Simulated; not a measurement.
## Structures of Na₃Cd: which is lowest?

Plane-wave DFT with scalar-relativistic PAW potentials, cutoff 500 eV, Γ-centred meshes chosen by cell and gap, Gaussian smearing with energies taken to zero width. Every cell was relaxed (cell and atoms) in a run of its own, within the symmetry of its start. Functional: r2SCAN.

Relaxed structures (starts from databases or built by putting these elements on another compound's sites):
A. Pm-3n, 8 atoms in the computed cell, a = 6.188 Å; sites (symmetry × multiplicity) Na -4m.2 × 6, Cd m-3. × 2; start: built
B. P4/mmm, 4 atoms in the computed cell, a = 4.920 Å, c = 4.904 Å; sites (symmetry × multiplicity) Na 4/mmm × 1 + mmm. × 2, Cd 4/mmm × 1; start: built

Rank them by energy. Could pressure change the order?

```tsv
structure	group	E − E(lowest) (meV/atom)	V (Å³/atom)	gap on mesh (eV)
B	P4/mmm	0.0	29.68	0.00
A	Pm-3n	2.2	29.62	0.00
```

B and A are level within the 5 meV/atom that separate runs leave open. The two lowest differ in volume by under 3 %, too little for a first-order estimate of what pressure does to that pair (other pairs aren't weighed here). Other structures may lie lower than all of these, and vibrations aren't counted.

Timing: of two timed runs behind this (r2SCAN cell relaxation; inputs of 4 to 8 atoms), the shorter needed 1.7 min of wall time and the longer 4.2 min, on one thread of Arm Neoverse V1 or Arm Neoverse V2. The hosts were shared, so the times are rough. The program was a development build.
